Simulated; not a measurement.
All numbers below come from DFT PBE, scalar-relativistic, plane waves, PAW. All cells share a 420 eV cutoff and Γ-centred k meshes spaced at most about 0.3 Å⁻¹ (about 0.25 or finer for metals, 2π included). No spin polarisation.

All energies are static (0 K, no zero-point motion).

Task: Which of these relaxed structures of Ga₂N is the lowest in energy?
A.

Space group Fm-3m (No. 225). a = 5.702 Å, b = 5.702 Å, c = 5.702 Å, α = 90.00°, β = 90.00°, γ = 90.00°
| atom | site | symmetry | x | y | z |
| --- | --- | --- | --- | --- | --- |
| Ga | 8c | -43m | 0.2500 | 0.7500 | 0.7500 |
| N | 4b | m-3m | 0.5000 | 0.0000 | 0.0000 |

B.

Space group P4/mmm (No. 123). a = 3.669 Å, b = 3.669 Å, c = 3.144 Å, α = 90.00°, β = 90.00°, γ = 90.00°
```csv
atom,site,symmetry,x,y,z
Ga,2e,mmm.,0.5000,0.0000,0.5000
N,1a,4/mmm,0.0000,0.0000,0.0000
```

Result: B. The other, A, lies 69 meV/atom higher. Forms: B P4/mmm; A anti-fluorite type, Fm-3m. Counting N atoms around Ga (those within 1.25 times the shortest such distance or 1.15 times the sum of covalent radii; the shortest distance is added where it is long for a bond): B has Ga 4 from 2.4 Å; A has Ga 4 from 2.5 Å. Both come from invented guesses. The lowest form computed isn't among them: it has space group C222 (No. 21), 14.0 Å³/atom and lies 0.70 eV/atom below the best shown. Even the lowest of the cells shown lies +0.74 eV/atom against the elements.

In P4/mmm, Fm-3m an odd number of electrons in the primitive cell allows no gap without spin; a larger cell or a magnetic state could open one. Cells relaxed within their symmetry can be saddle points. Some candidate types were left out of the draw beforehand, so a known form may be missing.
